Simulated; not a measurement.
4 guesses for BiMo3 and where they end

Level of theory: DFT PBE, scalar-relativistic, plane waves, PAW. All cells share a 420 eV cutoff and Γ-centred k meshes spaced about 0.3 Å⁻¹ or finer (0.25 for metals, 2π included). No spin polarisation in the final relaxations.

Each guess was relaxed in cell and atoms at zero pressure, within the symmetry of its start. These are static total energies at zero pressure. Coordination counts all near atoms (those within 1.25 times the shortest distance at each site; a plus sign parts nearer from farther groups; a slash parts the counts of unlike sites).

```csv
guess,made from,start group,V start (Å³/atom),end group,V end (Å³/atom),coordination at the end,gap on mesh (eV),E over the lowest end (meV/atom)
1,BCl3 type,P6_3/m,23.7,?,?,?,?,?
2,Mn3Fe type,Pmmm,22.7,Pmmm,18.8,"Bi 12, Mo 1+4/12",0,11
3,SnMo3 type,Pm-3n,17.2,Pm-3n (A15),17.6,"Bi 12, Mo 2+12",0,0
4,random cell,P4mm,24.6,P4/mmm,18.7,"Bi 12+2, Mo 8+4/4+9",0,3
```

Guess 1 as it starts:

```yaml
crystal:
  lattice:
    - [5.88192, 0.00000, 0.00000]
    - [-2.94096, 5.09389, 0.00000]
    - [0.00000, 0.00000, 6.33661]
  atoms:
    - { symbol: Bi, position: [0.33333, 0.66667, 0.25000] }
    - { symbol: Bi, position: [0.66667, 0.33333, 0.75000] }
    - { symbol: Mo, position: [0.04550, 0.37630, 0.25000] }
    - { symbol: Mo, position: [0.66920, 0.04550, 0.75000] }
    - { symbol: Mo, position: [0.62370, 0.66920, 0.25000] }
    - { symbol: Mo, position: [0.95450, 0.62370, 0.75000] }
    - { symbol: Mo, position: [0.33080, 0.95450, 0.25000] }
    - { symbol: Mo, position: [0.37630, 0.33080, 0.75000] }
```

Question: Predict the end of this guess and its energy over the lowest end.

Answer: It ends in the Ni3Sn (D0_19) type, space group P6_3/mmc (No. 194), with a = 6.254 Å, c = 4.535 Å, 19.2 Å³/atom and no gap. It lies 38 meV/atom over the lowest end, above guess 2 and so the highest of the set. Counting all near atoms, this end has Bi 12, Mo 6+4 and the lowest (guess 3) has Bi 12, Mo 2+12.

Space group P6_3/mmc (No. 194). a = 6.254 Å, b = 6.254 Å, c = 4.535 Å, α = 90.00°, β = 90.00°, γ = 120.00°
| atom | site | symmetry | x | y | z |
| --- | --- | --- | --- | --- | --- |
| Bi | 2c | -6m2 | 0.3333 | 0.6667 | 0.2500 |
| Mo | 6h | mm2 | 0.8598 | 0.1402 | 0.2500 |

Energies over the elements count from the elements' standard structures at the same level, with no fitted energy shifts.

Question: Is the lowest end bound against the elements?

Answer: No: its formation energy is +0.51 eV/atom. It can't be a ground state, since the elements alone are lower.

For metals, differences of a few meV/atom aren't resolved. Spin–orbit coupling, which can matter for Bi, is left out. With atoms moved at random, Pm-3n came back. Without a clear test, and held by symmetry: P4/mmm, Pmmm and P6_3/mmc. A lower structure may well exist outside this small set. Some structure types and database cells were kept out of the candidates from the start, so a known form may be missing.

Run times: 8 of the runs behind this (PBE cell relaxation; inputs of 4 to 8 atoms) took 17 s to 3.1 min of wall time each (median 1.7 min), on one thread of Intel Xeon at 2.7 GHz. Launch command: `dft run input.yaml --threads 1 --pin off --max-ram 2560MiB --backend cpu --events-out ev --progress --plain --runs-dir out`. The hosts were shared with other jobs. The program was a development build.
